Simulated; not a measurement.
Computed with an electronic-structure code, DFT PBE, scalar-relativistic, plane waves, PAW. All cells share a 420 eV cutoff and Γ-centred k meshes spaced at most about 0.3 Å⁻¹ (about 0.25 or finer for metals, 2π included). No spin polarisation.

Temperature and zero-point effects are left out.

Two relaxed structures of Hf2SnS3:

A. Space group P-6m2 (No. 187), hexagonal, a = 4.637 Å, c = 6.138 Å. Around Hf lie 1 Hf at 2.94 Å, 9 S at 3.05–3.12 Å, 3 Sn at 3.12 Å and 1 Hf at 3.20 Å; Sn is surrounded by 3 S at 2.68 Å, 2 S at 3.07 Å and 6 Hf at 3.12 Å; S on its first site is surrounded by 3 S at 2.68 Å, 6 Hf at 3.05 Å and 2 Sn at 3.07 Å; S on its second site has 3 Sn at 2.68 Å, 2 S at 3.07 Å and 6 Hf at 3.12 Å; around S on its third site lie 3 S at 2.68 Å, 6 Hf at 3.05 Å and 2 S at 3.07 Å.

B. Space group P6/mmm (No. 191), hexagonal, a = 6.566 Å, c = 3.425 Å. Hf has 6 S at 2.55 Å, 2 Hf at 3.42 Å, 3 Sn at 3.79 Å and 3 Hf at 3.79 Å; Sn has 2 Sn at 3.42 Å, 12 S at 3.70 Å and 6 Hf at 3.79 Å; S is surrounded by 4 Hf at 2.55 Å, 6 S at 3.28–3.42 Å and 4 Sn at 3.70 Å.

**Question.** Which would you expect to be lower, and how large is the difference?

**Answer.** B is lower, by 0.88 eV/atom. A has space group P-6m2 (No. 187), 19.0 Å³/atom and no gap on its mesh; B has space group P6/mmm (No. 191), 21.3 Å³/atom and no gap. Counting S atoms around Hf and Sn (those within 1.25 times the shortest such distance or 1.15 times the sum of covalent radii, 1.27 where that leaves under three; a plus sign parts nearer from farther groups; the shortest distance is added where it exceeds 1.18 times the sum of covalent radii), A has Hf 9, Sn 3+2 and B has Hf 6, Sn 12 from 3.7 Å. The lower one is the more open, so pressure narrows the difference. Both come from invented guesses.

Spin–orbit coupling, which can matter for Hf, is left out. Cells relaxed within their symmetry can be saddle points.
